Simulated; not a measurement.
The cell of CaC2 is invented: ordered vacancies on the cation sites of rock salt (P4/mmm, No. 123) (occupants of the shared sites, in ratio, Ca: 1, vacant: 1). Its size is a rough estimate.

```xyz
3
Lattice="3.6784 0.0000 0.0000 0.0000 3.6784 0.0000 0.0000 0.0000 5.2020" Properties=species:S:1:pos:R:3 pbc="T T T"
Ca    0.0000    0.0000    0.0000
C     0.0000    0.0000    2.6010
C     1.8392    1.8392    0.0000
```

Method: DFT PBE, scalar-relativistic, plane waves, PAW. Cutoff 420 eV, Gaussian smearing, Γ-centred meshes. Cell and atoms relax on a converged mesh. In metals the finer mesh still leaves noise of several meV/atom or more. The steps can't lower the symmetry of their start. Collinear spin is switched on along the way, since trial moments persisted in a coarse test.

A guess keeps its type if space group and coordination stay and the shape of the cell changes little (axis ratios within about 15 %, angles within 6°); the volume may change.

Q: Does this structure survive the relaxation?

A: It keeps its type. The symmetry stays P4/mmm (No. 123). The volume per atom shrinks by 5.8 %, from 23.5 to 22.1 Å³. The shortest distance goes from 2.60 Å (Ca–C) to 2.50 Å (Ca–C). The ratio c/a of the conventional cell changes by a factor of 0.97. Counting neighbours within 15 % of an atom's shortest distance, the start has C 2/4, Ca 6 and the end C 2/4, Ca 6.

The last run used collinear spin, a 12×12×10 mesh (in the run's order of axes) for its 3-atom cell and Gaussian smearing of 0.10 eV. Another magnetic order may lie lower. Symmetry constrained the relaxation, so the result can be a saddle point.

In counts of neighbours, a slash parts the counts of unlike sites.

Wall time of the runs with 3 atoms in the input, where recorded: PBE single point, 9.9 s; PBE cell relaxation, 3.3 min. They ran on one thread of Arm Neoverse V1. Launch command: `dft run input.yaml --threads 1 --pin off --max-ram 2048MiB --backend cpu --events-out ev --progress --plain --runs-dir out`. Each time covers all that its run computed. The hosts were shared, so the times are rough. The program was a development build.
